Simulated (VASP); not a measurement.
**Input and output of a VASP PBEsol single-point calculation on GaAs (distorted rocksalt)**

INCAR

```
NSW = 0
LCHARG = .FALSE.
ISMEAR = -1
GGA = PS
EDIFF = 1E-7
PREC = Accurate
ENCUT = 520
IBRION = -1
NBANDS = 16
LASPH = .TRUE.
NELM = 120
ISIF = 2
LWAVE = .FALSE.
SIGMA = 0.02
LREAL = .FALSE.
```

KPOINTS

```
KPOINTS created by Atomic Simulation Environment
0
Gamma
8 8 8
0 0 0
```

POSCAR

```
Ga As
 1.0000000000000000
    -0.0584000000000000    2.6436000000000002    2.7227000000000001
     2.5606000000000000   -0.0666000000000000    2.7309000000000001
     2.5114000000000001    2.6027000000000000   -0.0174000000000000
 Ga  As
   1   1
Cartesian
  2.4737810200000001  5.1497637600000008  2.6450029600000002
  2.5704477000000003  2.4786208200000002  2.6550576600000002
```

VASP ran with the recommended PBE PAW datasets (18 valence electrons in the cell).

OSZICAR

```
N       E                     dE             d eps       ncg     rms          rms(c)
DAV:   1     0.807809058207E+02    0.80781E+02   -0.88572E+03  8552   0.168E+03
DAV:   2    -0.272184244579E+01   -0.83503E+02   -0.79823E+02  9536   0.319E+02
DAV:   3    -0.855463689178E+01   -0.58328E+01   -0.57874E+01 10120   0.635E+01
DAV:   4    -0.862856434022E+01   -0.73927E-01   -0.73909E-01  9928   0.769E+00
DAV:   5    -0.862951578126E+01   -0.95144E-03   -0.95142E-03 10408   0.823E-01    0.243E+00
DAV:   6    -0.854011579483E+01    0.89400E-01   -0.16072E-01 11056   0.863E+00    0.140E+00
DAV:   7    -0.853171769043E+01    0.83981E-02   -0.22879E-02 13064   0.150E+00    0.515E-01
DAV:   8    -0.853046074818E+01    0.12569E-02   -0.26633E-03 10528   0.722E-01    0.542E-02
DAV:   9    -0.853045384860E+01    0.68996E-05   -0.22660E-04 10800   0.236E-01    0.441E-02
DAV:  10    -0.853045177694E+01    0.20717E-05   -0.10769E-05 10280   0.311E-02    0.260E-02
DAV:  11    -0.853045123974E+01    0.53720E-06   -0.38071E-06 11392   0.301E-02    0.145E-03
DAV:  12    -0.853045113795E+01    0.10179E-06   -0.27744E-07  9056   0.523E-03    0.731E-04
DAV:  13    -0.853045106528E+01    0.72669E-07   -0.22887E-08  5456   0.146E-03
   1 F= -.85304511E+01 E0= -.85299085E+01  d E =-.108505E-02
```

From OUTCAR

```
k-points           NKPTS =    260   k-points in BZ     NKDIM =    260   number of bands    NBANDS=     16

   NELECT =      18.0000    total number of electrons

   dimension x,y,z NGX =    28 NGY =   28 NGZ =   28
   dimension x,y,z NGXF=    56 NGYF=   56 NGZF=   56

  energy-cutoff  :      520.00
  volume of cell :       37.26
      direct lattice vectors                 reciprocal lattice vectors
    -0.058400000  2.643600000  2.722700000    -0.190706342  0.185242200  0.183331425
     2.560600000 -0.066600000  2.730900000     0.191399103 -0.183466668  0.182241963
     2.511400000  2.602700000 -0.017400000     0.198600862  0.191368518 -0.181549022

 k-points in reciprocal lattice and weights: KPOINTS created by Atomic Simulation Env
   0.00000000  0.00000000  0.00000000       0.002
   0.12500000  0.00000000 -0.00000000       0.004
   0.25000000  0.00000000 -0.00000000       0.004
   0.37500000 -0.00000000 -0.00000000       0.004
   0.50000000  0.00000000 -0.00000000       0.002
  -0.00000000  0.12500000  0.00000000       0.004
   0.12500000  0.12500000 -0.00000000       0.004
   0.25000000  0.12500000 -0.00000000       0.004
   ...

 E-fermi :   5.5601

 k-point     1 :       0.0000    0.0000    0.0000
  band No.  band energies     occupation
      1      -9.1694      2.00000
      2      -9.1488      2.00000
      3      -9.1340      2.00000
      4      -9.1289      2.00000
      5      -9.1181      2.00000
      6      -7.8969      2.00000
      7       5.0627      2.00000
      8       5.8290      0.00000
      9       5.8893      0.00000
     10       6.0347      0.00000
     11      12.2701      0.00000
     12      12.6313      0.00000
     13      12.7627      0.00000
     14      13.4150      0.00000
     15      13.5065      0.00000
     16      14.7269      0.00000

 k-point     2 :       0.1250    0.0000   -0.0000
  band No.  band energies     occupation
      1      -9.1716      2.00000
      2      -9.1534      2.00000
      3      -9.1309      2.00000
      4      -9.1253      2.00000
      5      -9.1160      2.00000
      6      -7.6870      2.00000
      7       3.1319      2.00000
      8       5.6919      0.00275
      9       5.8143      0.00001
     10       7.6465      0.00000
     11      11.1214      0.00000
     12      12.0012      0.00000
     13      12.7512      0.00000
     14      13.2698      0.00000
     15      13.7334      0.00000
     16      14.0550      0.00000

 k-point     3 :       0.2500    0.0000   -0.0000
  band No.  band energies     occupation
      1      -9.1804      2.00000
      2      -9.1654      2.00000
      3      -9.1309      2.00000
      4      -9.1117      2.00000
      5      -9.1080      2.00000
      6      -7.0720      2.00000
      7       0.7197      2.00000
      8       5.6163      0.11353
      9       5.8767      0.00000
     10       8.4501      0.00000
     11       9.7328      0.00000
     12      10.5874      0.00000
     13      11.8106      0.00000
     14      14.0198      0.00000
     15      14.7100      0.00000
     16      15.2652      0.00000

 k-point     4 :       0.3750   -0.0000   -0.0000
  band No.  band energies     occupation
      1      -9.1914      2.00000
      2      -9.1777      2.00000
      3      -9.1345      2.00000
      4      -9.0981      2.00000
      5      -9.0969      2.00000
      6      -6.1596      2.00000
      7      -1.3561      2.00000
      8       5.6144      0.12429
      9       6.0505      0.00000
     10       8.1751      0.00000
     11       8.9835      0.00000
     12       9.5842      0.00000
     13      10.8228      0.00000
     14      15.9912      0.00000
     15      16.8371      0.00000
     16      17.2277      0.00000

 k-point     5 :       0.5000    0.0000   -0.0000
  band No.  band energies     occupation
      1      -9.1962      2.00000
      2      -9.1829      2.00000
      3      -9.1363      2.00000
      4      -9.0936      2.00000
      5      -9.0909      2.00000
      6      -5.5381      2.00000
      7      -2.3769      2.00000
      8       5.6478      0.02463
      9       6.1716      0.00000
     10       7.8619      0.00000
     11       8.6947      0.00000
     12       9.3719      0.00000
     13      10.4103      0.00000
     14      17.9816      0.00000
     15      18.9260      0.00000
     16      19.3032      0.00000

 k-point     6 :      -0.0000    0.1250    0.0000
  band No.  band energies     occupation
      1      -9.1721      2.00000
      2      -9.1529      2.00000
      3      -9.1307      2.00000
      4      -9.1255      2.00000
      5      -9.1160      2.00000
      6      -7.6887      2.00000
      7       3.1009      2.00000
      8       5.6436      0.03035
      9       5.9094      0.00000
     10       7.6513      0.00000
     11      11.1414      0.00000
     12      12.0461      0.00000
     13      12.6923      0.00000
     14      13.3310      0.00000
     15      13.7603      0.00000
     16      14.0128      0.00000

 k-point     7 :       0.1250    0.1250   -0.0000
  band No.  band energies     occupation
      1      -9.1891      2.00000
      2      -9.1487      2.00000
      3      -9.1381      2.00000
      4      -9.1216      2.00000
      5      -9.1126      2.00000
      6      -7.6155      2.00000
      7       3.8317      2.00000
      8       4.5734      2.00000
      9       5.3829      1.99972
     10       8.1299      0.00000
     11       9.8353      0.00000
     12      11.6295      0.00000
     13      13.1521      0.00000
     14      13.6487      0.00000
     15      14.8074      0.00000
     16      15.3226      0.00000

 k-point     8 :       0.2500    0.1250   -0.0000
  band No.  band energies     occupation
      1      -9.2079      2.00000
      2      -9.1531      2.00000
      3      -9.1387      2.00000
      4      -9.1127      2.00000
      5      -9.1059      2.00000
      6      -7.1349      2.00000
      7       1.7454      2.00000
      8       4.8943      2.00000
      9       5.1043      2.00000
     10       7.4441      0.00000
     11       9.9643      0.00000
     12      11.4208      0.00000
     13      12.5879      0.00000
     14      13.9147      0.00000
     15      15.4224      0.00000
     16      16.1322      0.00000

 k-point     9 :       0.3750    0.1250   -0.0000
  band No.  band energies     occupation
      1      -9.2166      2.00000
      2      -9.1662      2.00000
      3      -9.1354      2.00000
      4      -9.1056      2.00000
      5      -9.0964      2.00000
      6      -6.3150      2.00000
      7      -0.4647      2.00000
      8       4.6643      2.00000
      9       5.0599      2.00000
     10       7.1567      0.00000
     11       9.9259      0.00000
     12      11.2045      0.00000
     13      12.4437      0.00000
     14      13.3916      0.00000
     15      17.3178      0.00000
     16      17.9780      0.00000

 k-point    10 :       0.5000    0.1250    0.0000
  band No.  band energies     occupation
      1      -9.2138      2.00000
      2      -9.1790      2.00000
      3      -9.1328      2.00000
      4      -9.0998      2.00000
      5      -9.0918      2.00000
      6      -5.4790      2.00000
      7      -2.0104      2.00000
      8       4.0180      2.00000
      9       5.4200      1.99819
     10       7.5930      0.00000
     11       9.7199      0.00000
     12      10.3076      0.00000
     13      12.1052      0.00000
     14      15.2456      0.00000
     15      18.9077      0.00000
     16      19.4694      0.00000

 k-point    11 :      -0.3750    0.1250    0.0000
  band No.  band energies     occupation
      1      -9.2010      2.00000
      2      -9.1830      2.00000
      3      -9.1307      2.00000
      4      -9.0985      2.00000
      5      -9.0961      2.00000
      6      -5.6688      2.00000
      7      -1.7892      2.00000
      8       3.6603      2.00000
      9       6.0058      0.00000
     10       8.4090      0.00000
     11       9.3627      0.00000
     12      10.0552      0.00000
     13      11.9273      0.00000
     14      16.1627      0.00000
     15      17.0719      0.00000
     16      18.4777      0.00000

 k-point    12 :      -0.2500    0.1250    0.0000
  band No.  band energies     occupation
      1      -9.1867      2.00000
      2      -9.1734      2.00000
      3      -9.1285      2.00000
      4      -9.1063      2.00000
      5      -9.1040      2.00000
      6      -6.5900      2.00000
      7      -0.1707      2.00000
      8       3.8078      2.00000
      9       6.4257      0.00000
     10       9.2611      0.00000
     11       9.8094      0.00000
     12       9.9719      0.00000
     13      11.9877      0.00000
     14      14.4492      0.00000
     15      15.1534      0.00000
     16      17.5148      0.00000

 ...

  Total        1.1898455     -0.0844761     -0.5431936      0.3066987      0.0526279      0.0155923
  in kB       51.1572516     -3.6320400    -23.3545360     13.1864712      2.2627291      0.6703875
  external PRESSURE =       8.0568919 kB  Pullay stress =       0.0000000 kB

 POSITION                                       TOTAL-FORCE (eV/Angst)
 -----------------------------------------------------------------------------------
      2.47378      5.14976      2.64500         0.226117     -0.036579     -0.000302
      2.57045      2.47862      2.65506        -0.226117      0.036579      0.000302
 -----------------------------------------------------------------------------------
    total drift:                                0.000027      0.000160      0.000304

  FREE ENERGIE OF THE ION-ELECTRON SYSTEM (eV)
  ---------------------------------------------------
  free  energy   TOTEN  =        -8.5304510653 eV

  energy  without entropy=       -8.5293660168  energy(sigma->0) =       -8.52990854
```

```json
{"gap between bands v and c on the k mesh": "-3.50 eV (bands overlap: a metal)", "least direct gap on the k mesh": "0.15 eV", "pressure": "0.8 GPa", "largest force": "0.23 eV/Å"}
```

Band v is the last that the valence electrons fill when counted band by band, and c is the next.
